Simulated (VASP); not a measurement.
# C3OH6 in VASP: relaxation of the atoms with PBE+D3(BJ)

Aim: the relaxation of the atoms of C3OH6 with PBE+D3(BJ).

Everything below comes from runs of VASP 6.6.1. Logs are shortened: lines on timing, memory, paths and dates and some standing lists are left out, and cuts for length are marked.

## Step 1: The molecule as given

The cell holds a molecule in a box, 10 atoms: a = 14.328 Å, b = 14.828 Å, c = 15.328 Å, α = 90.00°, β = 90.00°, γ = 90.00°.

## Step 2: Relaxation of the atoms, PBE+D3(BJ)

Input file INCAR:

```
  ALGO = Normal
  EDIFF = 1E-7
  EDIFFG = -0.03
  ENCUT = 400
  GGA = PE
  IBRION = 2
  ISIF = 2
  ISMEAR = 0
  ISYM = 0
  IVDW = 12
  LASPH = T
  LCHARG = F
  LREAL = F
  LWAVE = F
  NELM = 80
  NSW = 120
  PREC = Accurate
  SIGMA = 0.01
```

Input file KPOINTS:

```
k-points
0
Gamma
  1 1 1
```

Input file POSCAR:

```
H6C3O
1.0
   14.3281610006      0.0000000000      0.0000000000
    0.0000000000     14.8281610006      0.0000000000
    0.0000000000      0.0000000000     15.3281610006
C O H
3 1 6
Selective dynamics
Direct
    0.5336038675      0.5511857036      0.4401811725  F F F
    0.4679342171      0.4887607311      0.4876286931  T T T
    0.4833472842      0.4639846576      0.5789683510  T T T
    0.5004604487      0.4032204045      0.5110079535  T T T
    0.6041193739      0.5434946083      0.4652593304  T T T
    0.5112084434      0.6206989978      0.4489074002  T T T
    0.5339407297      0.5356153561      0.3708429339  T T T
    0.3962299408      0.4897097974      0.4641247831  T T T
    0.4244493229      0.4479549830      0.6205898540  T T T
    0.5447063718      0.4890943838      0.6124895283  T T T
```

Potentials or basis: VASP PAW PBE potentials, release 64 (C, O, H).

Command:

```bash
cat potpaw_PBE.64/C/POTCAR potpaw_PBE.64/O/POTCAR potpaw_PBE.64/H/POTCAR > POTCAR
mpirun -np 1 vasp_gam > vasp.out
```

OUTCAR:

```text
EDIFF = 1E-7
   EDIFFG = -0.03
   ENCUT = 400
   GGA = PE
   IBRION = 2
   ISIF = 2
   ISMEAR = 0
   ISYM = 0
   IVDW = 12
   LASPH = T
   LREAL = F
   NELM = 80
   NSW = 120
   PREC = Accurate
 IVDW          = 12

 ion  position               nearest neighbor table
   1  0.534  0.551  0.440-   5 1.09   7 1.09   6 1.09   2 1.51
   2  0.468  0.489  0.488-   8 1.09   4 1.40   3 1.46   1 1.51
   3  0.483  0.464  0.579-  10 1.08   9 1.08   4 1.40   2 1.46
   4  0.500  0.403  0.511-   2 1.40   3 1.40
   5  0.604  0.543  0.465-   1 1.09
   6  0.511  0.621  0.449-   1 1.09
   7  0.534  0.536  0.371-   1 1.09
   8  0.396  0.490  0.464-   2 1.09
   9  0.424  0.448  0.621-   3 1.08
  10  0.545  0.489  0.612-   3 1.08

IMPORTANT INFORMATION: All symmetrisations will be switched off!
NOSYMM: (Re-)initialisation of all symmetry stuff for point group C_1.

----------------------------------------------------------------------------------------

                                     Primitive cell

  volume of cell :    3256.6253

  direct lattice vectors                    reciprocal lattice vectors
    14.328161001  0.000000000  0.000000000     0.069792627  0.000000000  0.000000000
     0.000000000 14.828161001  0.000000000     0.000000000  0.067439246  0.000000000
     0.000000000  0.000000000 15.328161001     0.000000000  0.000000000  0.065239398

  length of vectors
    14.328161001 14.828161001 15.328161001     0.069792627  0.067439246  0.065239398

  position of ions in fractional coordinates (direct lattice)
     0.533603867  0.551185704  0.440181172
     0.467934217  0.488760731  0.487628693
     0.483347284  0.463984658  0.578968351
     0.500460449  0.403220404  0.511007953
     0.604119374  0.543494608  0.465259330
     0.511208443  0.620698998  0.448907400
     0.533940730  0.535615356  0.370842934
     0.396229941  0.489709797  0.464124783
     0.424449323  0.447954983  0.620589854
     0.544706372  0.489094384  0.612489528

  ion indices of the primitive-cell ions
   primitive index   ion index
                 1           1
                 2           2
                 3           3
                 4           4
                 5           5
                 6           6
                 7           7
                 8           8
                 9           9
                10          10

----------------------------------------------------------------------------------------

 KPOINTS: k-points

Automatic generation of k-mesh.
 Grid dimensions read from file:
 generate k-points for:    1    1    1

 Generating k-lattice:

  Cartesian coordinates                     Fractional coordinates (reciprocal lattice)
     0.069792627  0.000000000  0.000000000     1.000000000  0.000000000  0.000000000
     0.000000000  0.067439246  0.000000000     0.000000000  1.000000000  0.000000000
     0.000000000  0.000000000  0.065239398     0.000000000  0.000000000  1.000000000

  Length of vectors
     0.069792627  0.067439246  0.065239398

  Shift w.r.t. Gamma in fractional coordinates (k-lattice)
     0.000000000  0.000000000  0.000000000

 Subroutine IBZKPT returns following result:
 ===========================================

 Found      1 irreducible k-points:

 Following reciprocal coordinates:
            Coordinates               Weight
  0.000000  0.000000  0.000000      1.000000
   k-points           NKPTS =      1   k-points in BZ     NKDIM =      1   number of bands    NBANDS=     18
   number of dos      NEDOS =    301   number of ions     NIONS =     10
   total plane-waves  NPLWV = 940800
   dimension x,y,z NGX =    96 NGY =   98 NGZ =  100
   dimension x,y,z NGXF=   192 NGYF=  196 NGZF=  200
   ions per type =               3   1   6
   NGX,Y,Z   is equivalent  to a cutoff of  11.14, 10.99, 10.85 a.u.
   NGXF,Y,Z  is equivalent  to a cutoff of  22.28, 21.97, 21.69 a.u.
 SYSTEM =  unknown system
   PREC   = accura    normal or accurate (medium, high low for compatibility)
   ISTART =      0    job   : 0-new  1-cont  2-samecut
   ICHARG =      2    charge: 1-file 2-atom 10-const
   ISPIN  =      1    spin polarized calculation?
   LNONCOLLINEAR =      F non collinear calculations
   LSORBIT =      F    spin-orbit coupling
   LASPH  =      T    aspherical Exc in radial PAW
   ENCUT  =  400.0 eV  29.40 Ry    5.42 a.u.  23.37 24.18 25.00*2*pi/ulx,y,z
   NELM   =     80;   NELMIN=  2; NELMDL= -5     # of ELM steps
   EDIFF  = 0.1E-06   stopping-criterion for ELM
   LREAL  =      F    real-space projection
   EDIFFG = -.3E-01   stopping-criterion for IOM
   NSW    =    120    number of steps for IOM
   IBRION =      2    ionic relax: 0-MD 1-quasi-New 2-CG
   NFREE  =      1    steps in history (QN), initial steepest desc. (CG)
   ISIF   =      2    stress and relaxation
   ISYM   =      0    0-nonsym 1-usesym 2-fastsym
   POTIM  = 0.5000    time-step for ionic-motion
   TEBEG  =    0.0;   TEEND  =   0.0 temperature during run
   PSTRESS=    0.0 pullay stress
   NELECT =      24.0000    total number of electrons
   NUPDOWN=      -1.0000    fix difference up-down
   EMIN   =  10.00;   EMAX   =-10.00  energy-range for DOS
   EFERMI =   0.00;   METHOD = LEGACY
   ISMEAR =     0;   SIGMA  =   0.01  broadening in eV -4-tet -1-fermi 0-gaus
   EFERMI_NEDOS =   21; number of points for ismear=-14 and -15
   IALGO  =     38    algorithm
   IMIX   =      4    mixing-type and parameters
     AMIX     =   0.40;   BMIX     =  1.00
     AMIX_MAG =   1.60;   BMIX_MAG =  1.00
  volume/ion in A,a.u.               =     325.66      2197.68
  Fermi-wavevector in a.u.,A,eV,Ry     =   0.318583  0.602035  1.380925  0.101495
  Thomas-Fermi vector in A             =   1.203553
   LORBIT       =      0    0 simple, 1 ext, 2 COOP (PROOUT), +10 PAW based schemes
   GGA     = PE    functional components
   LHFCALC =     F    Hartree Fock is set to
   AEXX    =    0.0000 exact exchange contribution
   IVDW    =    12    specifies the selected vdW correction
   LEPSILON=     F    determine dielectric tensor
   LRPA    =     F    only Hartree local field effects (RPA)
 conjugate gradient relaxation of ions
 non-spin polarized calculation
 Gauss-broadening in eV      SIGMA  =   0.01
  energy-cutoff  :      400.00
  volume of cell :     3256.63
 maximum number of plane-waves:     29570
 NGX is ok and might be reduce to    96
   NGX = 47   NGY = 49   NGZ = 49

--------------------------------------- Ionic step        1  -------------------------------------------

 number of electron      23.9999993 magnetization

 Free energy of the ion-electron system (eV)
  ---------------------------------------------------
  ext. energy  EPLUGINS =         0.00000000
  ---------------------------------------------------
  free energy    TOTEN  =       -54.75701294 eV

  energy without entropy =      -54.75701294  energy(sigma->0) =      -54.75701294

------------------------ aborting loop because EDIFF is reached ----------------------------------------

 Edisp (eV)   -0.15263

 E8    (eV) :    -0.0424

  FORCE on cell =-STRESS in cart. coord.  units (eV):
  Direction    XX          YY          ZZ          XY          YZ          ZX
  --------------------------------------------------------------------------------------
  -------------------------------------------------------------------------------------
  Total       0.09693     1.50472     0.97303    -0.81576     0.51586     0.01330
  in kB       0.04769     0.74028     0.47871    -0.40134     0.25379     0.00654
  external pressure =        0.42 kB  Pullay stress =        0.00 kB
[... 121 lines left out ...]
  FREE ENERGIE OF THE ION-ELECTRON SYSTEM (eV)
  ---------------------------------------------------
  free  energy   TOTEN  =       -54.9761037527 eV

  energy  without entropy=      -54.9761037527  energy(sigma->0) =      -54.97610375

[... ionic steps 4 to 11 ...]

--------------------------------------- Ionic step       12  -------------------------------------------

 number of electron      24.0000003 magnetization

------------------------ aborting loop because EDIFF is reached ----------------------------------------

 Edisp (eV)   -0.15188

 E8    (eV) :    -0.0422
[... 85 lines left out ...]
  energy  without entropy=      -54.9887125805  energy(sigma->0) =      -54.98871258

--------------------------------------- Ionic step       14  -------------------------------------------

 number of electron      24.0000003 magnetization

 Free energy of the ion-electron system (eV)
  ---------------------------------------------------
  ext. energy  EPLUGINS =         0.00000000
  ---------------------------------------------------
  free energy    TOTEN  =       -54.83702871 eV

  energy without entropy =      -54.83702871  energy(sigma->0) =      -54.83702871

 E-fermi :  -5.9287     XC(G=0):  -0.4302

 val. band max:       -6.0372345058   @ k =   0.0000   0.0000   0.0000
 cond. band min:      -0.4066563544   @ k =   0.0000   0.0000   0.0000
 fundamental gap:      5.6305781513
 Fermi energy:        -5.9286562835

 k-point     1 :       0.0000    0.0000    0.0000
  band No.  band energies     occupation
      1     -26.6196      2.00000
      2     -18.3868      2.00000
      3     -16.1406      2.00000
      4     -14.4990      2.00000
      5     -12.2948      2.00000
      6     -11.3289      2.00000
[... 10 lines left out ...]
     17       0.3999      0.00000
     18       0.5606      0.00000
[... 39 lines left out ...]
  FREE ENERGIE OF THE ION-ELECTRON SYSTEM (eV)
  ---------------------------------------------------
  free  energy   TOTEN  =       -54.9889025398 eV

  energy  without entropy=      -54.9889025398  energy(sigma->0) =      -54.98890254

 reached required accuracy - stopping structural energy minimisation
```

Run time: 18 min. Hardware: 1 thread of Intel Xeon 6975P-C (Granite Rapids), shared host; peak memory 1.8 GiB.

What came out:

```
Free energy                     : -54.9889 eV
Energy gained by relaxing       : 7.9 meV/atom
Ionic steps                     : 14
Gap between the frontier levels : 5.63 eV
Dispersion energy per atom      : -0.015 eV
```

The path:
```
step  energy change (eV)  largest force (eV/Å)  pressure (GPa)
   1              0.0000                2.3174            0.04
   2              0.2072                3.5232           -0.17
   3             -0.0665                0.6694           -0.04
   4             -0.0425                1.6705           -0.08
   5             -0.0762                0.1709           -0.05
   6             -0.0777                0.1587           -0.06
   7             -0.0778                0.1164           -0.06
   8             -0.0783                0.0933           -0.07
   9             -0.0783                0.0765           -0.07
  10             -0.0788                0.0446           -0.07
  11             -0.0789                0.0833           -0.07
  12             -0.0790                0.0856           -0.07
  13             -0.0791                0.0493           -0.07
  14             -0.0793                0.0309           -0.07
```

Final structure:
```cif
data_structure
_symmetry_space_group_name_H-M 'P 1'
_symmetry_Int_Tables_number 1
_cell_length_a 14.3282
_cell_length_b 14.8282
_cell_length_c 15.3282
_cell_angle_alpha 90.000
_cell_angle_beta 90.000
_cell_angle_gamma 90.000
_cell_volume 3256.63
loop_
_atom_site_label
_atom_site_type_symbol
_atom_site_fract_x
_atom_site_fract_y
_atom_site_fract_z
_atom_site_occupancy
C1 C 0.53360 0.55119 0.44018 1
C2 C 0.46760 0.49001 0.48806 1
C3 C 0.48297 0.46415 0.57949 1
O1 O 0.50147 0.40080 0.51001 1
H1 H 0.60490 0.54394 0.46564 1
H2 H 0.51191 0.62198 0.44793 1
H3 H 0.53443 0.53599 0.36995 1
H4 H 0.39531 0.48970 0.46440 1
H5 H 0.42363 0.44743 0.62143 1
H6 H 0.54517 0.48947 0.61309 1
```

Caveat: the cutoff is under 1.25 times the usual one of these potentials, so pressure, stress and relaxed cells hold a basis-set (Pulay) error.
